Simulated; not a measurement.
**AcI3 (ReO3 type): other levels of theory at one geometry**

The task here is to estimate one member of a computed series from the others.

Program: an electronic-structure code. Level of theory: DFT at several levels, plane waves, PAW. These are calculated values, not measurements.

2 further runs of the same task are left out: 2 that didn't finish.

### Starting point

It takes space group Pm-3m (No. 221, cubic). Conventional cell: a = 6.510 Å, b = 6.510 Å, c = 6.510 Å, α = 90.00°, β = 90.00°, γ = 90.00°. Around Ac (site symmetry m-3m) lie 6 I at 3.26 Å. I (site symmetry 4/mmm) is surrounded by 2 Ac at 3.26 Å.

Coordinates:

```xyz
4
Lattice="6.5105 0.0000 0.0000 0.0000 6.5105 0.0000 0.0000 0.0000 6.5105" Properties=species:S:1:pos:R:3 pbc="T T T"
Ac    0.0000    0.0000    0.0000
I     3.2552    0.0000    0.0000
I     0.0000    0.0000    3.2552
I     0.0000    3.2552    0.0000
```

This cell comes from an earlier session at PBE: 68.988 Å³/atom at 0.01 GPa, on a 6×6×6 mesh, mesh gap 3.03 eV.

Levels to run: r²SCAN; PBEsol; LDA. Hardware: 2 threads of an x86-64 CPU, shared host.

The first run:

input.yaml

```yaml
crystal:
  lattice:
    - [6.51045917, 0.0, 0.0]
    - [0.0, 6.51045917, 0.0]
    - [0.0, 0.0, 6.51045917]
  atoms:
    - { symbol: Ac, position: [0.0, 0.0, 0.0] }
    - { symbol: I, position: [0.5, 0.0, 0.0] }
    - { symbol: I, position: [0.0, 0.0, 0.5] }
    - { symbol: I, position: [0.0, 0.5, 0.0] }
basis:
  ecutwfc: 600
  ecutrho_ratio: 5
kpoints:
  mp_grid: { grid: [6, 6, 6] }
hamiltonian:
  xc: r2scan
scf:
  occupations: { method: gaussian, width: 0.05 }
output:
  forces: true
  stress: true
  eigenvalues: true
  populations: true
  hubbard: { sites: [{ species: Ac, l: f }] }
```

Steps of the session up to this table: r²SCAN; PBEsol; LDA.

One of the session's tables, all rows but one given; the rest of the session is left out.

| level | gap on the mesh (eV) | pressure (GPa) |
| --- | --- | --- |
| PBE | 3.03 | 0.0 |
| LDA | 2.88 | -1.3 |
| PBEsol | ? | ? |
| r²SCAN | 3.49 | 0.0 |

**Question.** Estimate the row for PBEsol.

The run gave: gap on the mesh (eV): 2.95; pressure (GPa): -0.8. In the column «gap on the mesh (eV)» it lies between LDA (2.88) and PBE (3.03).

The pressure runs from -1.3 GPa (LDA) to 0.0 GPa (PBE); a negative pressure means that level wants a smaller cell, a positive one a larger cell. The gap is widest with r²SCAN (3.49 eV) and narrowest with LDA (2.88 eV). Total energies of different levels have different zeros and can't be compared.

Wall-clock times with 4 atoms in the input: LDA single point, 19 s; PBEsol single point, 21 s; r2SCAN single point, 30 s; PBE single point, 66 s. They ran on 2 threads (processor not recorded). The times give a sense of scale, and aren't a controlled comparison. The program was a development build.
